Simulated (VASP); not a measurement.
Set up this calculation in VASP 6.6.1, as the native input.

* Task: band structure
* Functional: PW91
* Potentials or basis: VASP PAW PBE potentials, release 64 (Y_sv, Cu)
* Cutoff: 520 eV
* k mesh: 8 × 8 × 8
* Occupations: fermi-dirac, width 0.05 eV
* Spin: no spin polarisation
* Further INCAR settings: ALGO = Normal; EDIFF = 1e-07

YCu:

```
CELL_PARAMETERS angstrom
0.00000 2.87800 2.87800
2.87800 0.00000 2.87800
2.87800 2.87800 0.00000
ATOMIC_POSITIONS crystal
Y 0.50000 0.50000 0.50000
Cu 0.00000 0.00000 0.00000
```

The cell was built by a generator and needn't be a form met in nature.

One way to write it, as run:

POSCAR

```
YCu
1.0
    0.0000000000      2.8780000000      2.8780000000
    2.8780000000      0.0000000000      2.8780000000
    2.8780000000      2.8780000000      0.0000000000
Y Cu
1 1
Direct
    0.5000000000      0.5000000000      0.5000000000
    0.0000000000      0.0000000000      0.0000000000
```

INCAR.step1

```
  ALGO = Normal
  EDIFF = 1E-7
  ENCUT = 520
  GGA = 91
  ISIF = 2
  ISMEAR = -1
  LASPH = T
  LCHARG = T
  LMAXMIX = 4
  LREAL = F
  LWAVE = F
  NELM = 60
  PREC = Accurate
  SIGMA = 0.05
```

KPOINTS.step1

```
k-points
0
Gamma
  8 8 8
```

INCAR.step2

```
  ALGO = Normal
  EDIFF = 1E-7
  ENCUT = 520
  GGA = 91
  ICHARG = 11
  ISIF = 2
  ISMEAR = 0
  LASPH = T
  LCHARG = F
  LMAXMIX = 4
  LREAL = F
  LWAVE = F
  NELM = 60
  PREC = Accurate
  SIGMA = 0.05
```

KPOINTS.step2

```
path GXWKGLUWLK,UX
20
line-mode
reciprocal
 0.0000000000  0.0000000000  0.0000000000  G
 0.5000000000  0.0000000000  0.5000000000  X

 0.5000000000  0.0000000000  0.5000000000  X
 0.5000000000  0.2500000000  0.7500000000  W

 0.5000000000  0.2500000000  0.7500000000  W
 0.3750000000  0.3750000000  0.7500000000  K

 0.3750000000  0.3750000000  0.7500000000  K
 0.0000000000  0.0000000000  0.0000000000  G

 0.0000000000  0.0000000000  0.0000000000  G
 0.5000000000  0.5000000000  0.5000000000  L

 0.5000000000  0.5000000000  0.5000000000  L
 0.6250000000  0.2500000000  0.6250000000  U

 0.6250000000  0.2500000000  0.6250000000  U
 0.5000000000  0.2500000000  0.7500000000  W

 0.5000000000  0.2500000000  0.7500000000  W
 0.5000000000  0.5000000000  0.5000000000  L

 0.5000000000  0.5000000000  0.5000000000  L
 0.3750000000  0.3750000000  0.7500000000  K

 0.6250000000  0.2500000000  0.6250000000  U
 0.5000000000  0.0000000000  0.5000000000  X
```

Potentials or basis: VASP PAW PBE potentials, release 64 (Y_sv, Cu).

Command:

```sh
$ cat potpaw_PBE.64/Y_sv/POTCAR potpaw_PBE.64/Cu/POTCAR > POTCAR
$ cp INCAR.step1 INCAR
$ cp KPOINTS.step1 KPOINTS
$ mpirun -np 1 vasp_std > vasp.out
$ cp INCAR.step2 INCAR
$ cp KPOINTS.step2 KPOINTS
$ mpirun -np 1 vasp_std > vasp.out
```

It gave:

```yaml
Band_gap_along_the_path: none (metal or under the smearing width)
```

Caveat: the log is that of the step along the path at fixed density, whose energy, stress, charges and moments have no meaning.

Wall time 2 min on 1 thread of Intel(R) Xeon(R) Platinum 8488C (Sapphire Rapids), with other jobs on the host, peak memory 0.31 GiB.
